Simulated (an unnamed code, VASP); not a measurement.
Two plane-wave programs on MgSe

```
Mg Se
1.0
     0.00000    2.97354    2.97354
     3.13500    0.00000    2.97354
     3.13500    2.97354    0.00000
Mg Se
1 1
Direct
  0.00000 0.00000 0.00000
  0.25000 0.25000 0.25000
```

Change from the starting cell: uniaxial_x strain +5.4%.

Alike in both runs: task single point; functional r2SCAN; k mesh 8 × 8 × 8; no spin polarisation.

|  | VASP | unnamed code |
| --- | --- | --- |
| version | VASP 6.6.1 | unnamed code |
| potentials or method | VASP PAW PBE potentials, release 64 (Mg, Se) | plane waves, PAW |
| plane-wave cutoff (eV) | 520 | 500 |
| occupations | gaussian, width 0.01 eV | fixed |
| valence electrons in the cell | 8 | 26 |

|  | VASP | unnamed code | unnamed code less VASP |
| --- | --- | --- | --- |
| gap on the k mesh at the Fermi level (eV) | 3.01 | 3.02 | +0.017 |
| pressure (GPa) | -2.6 | -2.4 | +0.19 |
| largest component of the traceless stress (GPa) | 0.91 | 0.90 | -0.014 |

The two sets of potentials don't hold the same shells in valence.

Caveats: the PAW data sets were made with another functional, which shifts forces and pressure a little (VASP).
